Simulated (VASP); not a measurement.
A run of VASP 6.6.1:

File INCAR:

```
PREC     = Accurate       # precision mode
ENCUT    = 520            # plane-wave cutoff, eV
EDIFF    = 1E-6           # SCF threshold, eV
ISMEAR   = 0              # smearing method
SIGMA    = 0.03           # smearing width, eV
LREAL    = False          # projectors in reciprocal space
LASPH    = True           # aspherical terms in the spheres
NELM     = 120            # most SCF steps
ALGO     = Normal         # electronic algorithm
ISIF     = 3              # what is computed and relaxed
LWAVE    = False          # write WAVECAR
LCHARG   = False          # write CHGCAR
GGA      = PE             # functional
IBRION   = 2              # ionic algorithm
NSW      = 90             # ionic steps
EDIFFG   = -0.01          # ionic threshold
KPAR     = 4
```

The input KPOINTS:

```
Automatic mesh
0
Gamma
  10 10 10
```

POSCAR

```
Al2GaN3
1.0
   -1.5740000000      4.7210000000      2.2250000000
    1.5740000000     -4.7210000000      2.2250000000
    1.5740000000      4.7210000000     -2.2250000000
Al Ga N
2 1 3
Direct
    0.6668879900      0.9995505600      0.6673374300
    0.3322131300      0.9995505600      0.3326625700
    0.0004494400      0.0004494400      0.0000000000
    0.0859413700      0.2573033700      0.8286380000
    0.4286653700      0.2573033700      0.1713620000
    0.7355056200      0.2355056200      0.5000000000
```

Potentials or basis: VASP PAW PBE potentials, release 64 (Al, Ga_d, N).

Launch:

```bash
$ cat potpaw_PBE.64/Al/POTCAR potpaw_PBE.64/Ga_d/POTCAR potpaw_PBE.64/N/POTCAR > POTCAR
$ mpirun -np 4 vasp_std > vasp.out
```

Hardware: 4 MPI ranks on Intel(R) Xeon(R) 6975P-C (Granite Rapids), with other jobs on the host.

Question: Estimate the wall time of this run.

Answer: It took 2.1 min on 4 MPI ranks on Intel(R) Xeon(R) 6975P-C (Granite Rapids), with other jobs on the host, peak memory 0.45 GiB a rank. Counts: scf iterations 31, k points 171, ion steps 5.
